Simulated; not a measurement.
An input:

```yaml
crystal:
  lattice:
    - [2.5021092846, 0.0, 0.0]
    - [-1.2510546423, 2.1668902035, 0.0]
    - [0.0, 0.0, 8.787794028]
  atoms:
    - { symbol: Cr, position: [0.0, 1.0, 1.0] }
    - { symbol: Cr, position: [0.0, 0.0, 0.5] }
    - { symbol: Cr, position: [0.3333333333, 0.6666666667, 0.25] }
    - { symbol: Cr, position: [0.6666666667, 0.3333333333, 0.75] }
hamiltonian:
  xc: pbe
  pseudopotentials:
    kind: paw
    paw:
      Cr: "pseudopotentials/Cr.paw"
basis:
  ecutwfc: 420
  fft_grid_basis: typed
kpoints:
  mp_grid: { grid: [19, 19, 5], shift: [0, 0, 0] }
magnetization:
  spin_polarized: false
scf:
  occupations: { method: fermi_dirac, width: 0.1 }
```

Terminal output

```
Engine: dft, x86_64-unknown-linux-gnu
Pseudopotentials: kind: paw
Pseudopotential: Cr, paw, valence charge 14, recommended cutoff 420 eV (normal) 
Functional definition: PBE
  parameter kappa = 0.804
  parameter beta = 0.06672455060314922
  exchange = pbe_x(kappa = kappa, mu = beta*pi^2/3)
  correlation = pbe_c(beta = beta)
Crystal: 4 atoms, lattice volume = 47.646 Å³
Basis set: ecut = 420 eV, 947 PW (Γ)
Bands: 34, of which v1, the nominal top of the filled ones, is band 28 counted from 1 (27 counted from 0)
Symmetry: 24 space group operations
Space group: P63/mmc (ITA 194), of the structure as read, at distance tolerance 3.6e-5 Å
k-points: 120 of 1805
Non-local potential: Cr, projectors of the file, l = 0: 3, l = 1: 2, l = 2: 3, l = 3: 1
PAW form: soft (Blöchl's): semilocal exchange-correlation on the pseudo side does not see the compensation charge
PAW one-centre angular grid: Cr, 590 points (default); XC on 64 Gauss nodes
Initial density: superposition of atomic densities (neutral atoms: chi_scale 0, normalization atom), corrected by the library's trained network
Initial wavefunctions: pseudopotential atomic-orbital guess
Functional: x = pbe(κ = 0.804, μ = 0.2195149727645171), c = pbe(β = 0.06672455060314922)
SCF iter   1: F=—  HF=-13509.475525 eV  |F-HF|=—  |Δ(HF+E_count)|=         —  Δρ=7.60e-3  dr2=2.20e-2  ethr=1.77e-3  ⟨swp⟩=3.2  Hψ=11556  notcnv=0
SCF iter   2: F=—  HF=-13509.472505 eV  |F-HF|=—  |Δ(HF+E_count)|=   3.02e-3  Δρ=2.92e-3  dr2=3.20e-3  ethr=3.93e-5  ⟨swp⟩=2.0  Hψ=6358  notcnv=0
SCF iter   3: F=—  HF=-13509.472136 eV  |F-HF|=—  |Δ(HF+E_count)|=   3.68e-4  Δρ=8.03e-4  dr2=2.25e-4  ethr=5.71e-6  ⟨swp⟩=2.1  Hψ=5106  notcnv=0
SCF iter   4: F=—  HF=-13509.472122 eV  |F-HF|=—  |Δ(HF+E_count)|=   1.49e-5  Δρ=1.68e-4  dr2=7.55e-6  ethr=4.02e-7  ⟨swp⟩=2.0  Hψ=5524  notcnv=0
SCF iter   5: F=—  HF=-13509.472117 eV  |F-HF|=—  |Δ(HF+E_count)|=   4.89e-6  Δρ=7.26e-5  dr2=1.56e-6  ethr=1.35e-8  ⟨swp⟩=2.1  Hψ=6165  notcnv=0
SCF iter   6: F=—  HF=-13509.472117 eV  |F-HF|=—  |Δ(HF+E_count)|=   3.47e-7  Δρ=2.31e-5  dr2=1.64e-7  ethr=2.78e-9  ⟨swp⟩=2.1  Hψ=5937  notcnv=0
SCF iter   7: F=-13509.472117 eV  HF=-13509.472117 eV  |F-HF|=6.53e-10  |Δ(HF+E_count)|=   6.88e-8  Δρ=3.33e-6  dr2=3.71e-9  ethr=1.79e-10  ⟨swp⟩=2.0  Hψ=7994  notcnv=0
SCF 1 converged in 7 iterations: F = -13509.472117 eV  dr2 = 3.71e-9
SCF converged after 7 iterations
Free energy (F): -13509.472117 eV
Harris-Foulkes:  -13509.472117 eV  (|F-HF|=6.53e-10)
Internal energy: -13509.256779 eV  (E = F + TS)
E sigma→0 (E₀):  -13509.364448 eV
Entropy (-TS):   -0.215338 eV (-53.834 meV/atom)
Fermi energy:    18.585307 eV
--- Per-component energies (eV) ---
  E_band       = -606.609192
  E_kinetic    = 1373.333957
  E_local      = -4828.191452  (includes V_loc(G=0)·N_el)
  E_nonlocal   = 316.218671
  E_hartree    = 2102.457158
  E_xc         = -559.694715
  E_vxc        = -714.065096  (∫ρ·V_xc dr)
  E_paw        = -4780.356634  (= ΣΔE_a)
  E_vpaw       = -958.817046  (= ΣTr[D̂ρ^β])
  E_aug_tail   = 0.001331  (compensation charges beyond the density's cutoff)
  E_ewald      = -7133.025095
  E_smearing   = -0.215338  (= −TS)
  E_closure    = -0.000000  (closes the sum)
  Σ components = -13509.472117   (vs F -13509.472117, Δ=0.00e0)
```

Run time: the run behind this (4 atoms in its input) took 9.2 s of wall time on one thread (processor not recorded). The program was a development build.
